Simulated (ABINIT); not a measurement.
Runs of ABINIT 10.8.3 (patched build) on GePd. The structure is cubic, space group Pm-3m (No. 221). The conventional cell has a = 3.172 Å, b = 3.172 Å, c = 3.172 Å, α = 90.00°, β = 90.00°, γ = 90.00°. Ge (site symmetry m-3m) has 8 Pd at 2.75 Å as nearest neighbours. Around Pd (site symmetry m-3m) lie 8 Ge at 2.75 Å. The cell was built by a generator and needn't be a form met in nature.

```csv
task,level,potentials or basis,cell,cutoff (eV),fine-grid cutoff,cell freedom (optcell),optimiser (ionmov),cutoff smearing ecutsm (Ha),force stop (Ha/bohr),gap on the mesh (eV),pressure (GPa)
single point,PBEsol,"unnamed-code PAW PBE default generated set, frozen core",cell relaxed,419,838.111 eV,-,-,-,-,none,(a)
single point,SCAN,unnamed-code NC PBE,as given,1143,-,-,-,-,-,none,-6.9
single point,PBEsol,PseudoDojo NC SR PBEsol v0.4.1 standard,atoms moved at random,1007,-,-,-,-,-,none,-7.1
relaxation of cell and atoms,PBEsol,"unnamed-code PAW PBE default generated set, frozen core",relaxed,419,838.111 eV,2,2,0.5,2e-05,none,0.0
```

Alike in all rows: no spin polarisation; k mesh 6 × 6 × 6; smearing fermi-dirac 0.05 eV.

Task: Fill in the values left out.

Result: (a) -0.1.

Caveats: the PAW data sets were made with another functional, which shifts forces and pressure a little (some runs); the atomic spheres overlap (some runs); a meta-GGA on potentials with a model core is unreliable (some runs); the potentials were made for another functional, which shifts forces and pressure (some runs).

A k mesh can miss the band edges, and the runs leave out spin-orbit coupling on Ge, Pd.

A gap of «none» marks a metal or a gap under the smearing width.

Wall time of the runs with 2 atoms in the input: PBEsol single point (2 runs), 24 to 85 s each on one thread of AMD EPYC 9R45 (Zen 5); PBEsol cell relaxation, 97 s on one thread of AMD EPYC 9R45 (Zen 5); SCAN single point, 7.7 min on one thread of Arm Neoverse V1. Launch command: `abinit run.abi > log 2>&1`. Each time covers all that its run computed. The hosts were shared, so the times are rough.
